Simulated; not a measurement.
input.yaml

```yaml
crystal:
  lattice:
    - [3.2995498802, 0.0, 0.0]
    - [0.0, 3.2995498802, 0.0]
    - [0.0, 0.0, 3.2995498802]
  atoms:
    - { symbol: Pb, position: [0.0, 0.0, 0.0] }
hamiltonian:
  xc: blyp
  pseudopotentials:
    kind: paw
    paw:
      Pb: "pseudopotentials/Pb.paw"
basis:
  ecutwfc: 420
  fft_grid_basis: typed
kpoints:
  mp_grid: { grid: [15, 15, 15], shift: [0, 0, 0] }
magnetization:
  spin_polarized: false
scf:
  occupations: { method: fermi_dirac, width: 0.1 }
output:
  stress: true
```

Output

```
Engine: dft, aarch64-unknown-linux-gnu
Pseudopotentials: kind: paw
Pseudopotential: Pb, paw, valence charge 14, recommended cutoff 420 eV (normal) 
Functional definition: BLYP
  parameter beta = 0.0042
  parameter a = 0.04918
  parameter b = 0.132
  parameter c = 0.2533
  parameter d = 0.349
  exchange = b88_x(beta = beta)
  correlation = lyp_c(a = a, b = b, c = c, d = d)
Crystal: 1 atoms, lattice volume = 35.922 Å³
Basis set: ecut = 420 eV, 739 PW (Γ), exchange–correlation on 48×48×48 points (8 copies of the dense FFT grid, shifted against one another)
Bands: 11, of which v1, the nominal top of the filled ones, is band 7 counted from 1 (6 counted from 0)
Symmetry: 48 space group operations
Space group: Pm-3m (ITA 221), of the structure as read, at distance tolerance 3.3e-5 Å
k-points: 120 of 3375
Non-local potential: Pb, projectors of the file, l = 0: 2, l = 1: 2, l = 2: 2, l = 3: 2
PAW form: soft (Blöchl's): semilocal exchange-correlation on the pseudo side does not see the compensation charge
PAW frozen core: Pb, regenerated for the run's functional, and the local potential with it (the file was generated under x = pbe(κ = 0.804, μ = 0.2195149727645171), c = pbe(β = 0.06672455060314922))
PAW one-centre angular grid: Pb, 590 points (default); XC on 64 Gauss nodes
Initial density: superposition of atomic densities (neutral atoms: chi_scale 0, normalization atom), corrected by the library's trained network
Initial wavefunctions: pseudopotential atomic-orbital guess
Functional: x = b88, c = lyp
SCF iter   1: F=—  HF=-11934.546196 eV  |F-HF|=—  |Δ(HF+E_count)|=         —  Δρ=4.82e-3  dr2=6.92e-3  ethr=1.77e-3  ⟨swp⟩=5.4  Hψ=8541  notcnv=0
SCF iter   2: F=—  HF=-11934.544992 eV  |F-HF|=—  |Δ(HF+E_count)|=   1.20e-3  Δρ=2.98e-3  dr2=3.30e-3  ethr=4.95e-5  ⟨swp⟩=1.0  Hψ=2280  notcnv=0
SCF iter   3: F=—  HF=-11934.544855 eV  |F-HF|=—  |Δ(HF+E_count)|=   1.36e-4  Δρ=3.36e-4  dr2=2.77e-5  ethr=2.36e-5  ⟨swp⟩=2.5  Hψ=1537  notcnv=0
SCF iter   4: F=—  HF=-11934.544903 eV  |F-HF|=—  |Δ(HF+E_count)|=   4.78e-5  Δρ=4.62e-5  dr2=9.23e-7  ethr=1.98e-7  ⟨swp⟩=2.0  Hψ=1560  notcnv=0
iter 5 did not close the SCF: its close was put off for the readings that it lacked (scf_convergence_deferred on its scf_iter line)
SCF iter   5: F=-11934.544905 eV  HF=-11934.544905 eV  |F-HF|=6.90e-8  |Δ(HF+E_count)|=   1.44e-6  Δρ=1.67e-5  dr2=7.79e-8  ethr=6.59e-9  ⟨swp⟩=2.0  Hψ=2168  notcnv=0
SCF iter   6: F=-11934.544905 eV  HF=-11934.544905 eV  |F-HF|=8.71e-9  |Δ(HF+E_count)|=   2.95e-8  Δρ=6.15e-6  dr2=1.06e-8  ethr=5.56e-10  ⟨swp⟩=2.6  Hψ=4897  notcnv=0
SCF 1 converged in 6 iterations: F = -11934.544905 eV  dr2 = 1.06e-8
SCF converged after 6 iterations
Free energy (F): -11934.544905 eV
Harris-Foulkes:  -11934.544905 eV  (|F-HF|=8.71e-9)
Internal energy: -11934.518509 eV  (E = F + TS)
E sigma→0 (E₀):  -11934.531707 eV
Entropy (-TS):   -0.026395 eV (-26.395 meV/atom)
Fermi energy:    8.823045 eV
--- Per-component energies (eV) ---
  E_band       = -63.413241
  E_kinetic    = 289.461663
  E_local      = -1168.330962  (includes V_loc(G=0)·N_el)
  E_nonlocal   = 347.029963
  E_hartree    = 465.111689
  E_xc         = -217.763106
  E_vxc        = -128.840712  (∫ρ·V_xc dr)
  E_paw        = -10436.446211  (= ΣΔE_a)
  E_vpaw       = -332.960578  (= ΣTr[D̂ρ^β])
  E_aug_tail   = 0.000052  (compensation charges beyond the density's cutoff)
  E_ewald      = -1213.467222
  E_core_change = -0.114376  (= ΣΔE_core)
  E_smearing   = -0.026395  (= −TS)
  E_closure    = -0.000000  (closes the sum)
  Σ components = -11934.544905   (vs F -11934.544905, Δ=0.00e0)
--- Stress (GPa, compression-positive) ---
        1.332369      -0.000000       0.000000
        0.000000       1.332369       0.000000
        0.000000      -0.000000       1.332369
  P = ⅓ Tr σ = 1.3324 GPa (13.324 kbar)
```

Run time: the BLYP equation of state behind this needed 1.5 s (wall time) on 2 threads (processor not recorded). The program was a development build.
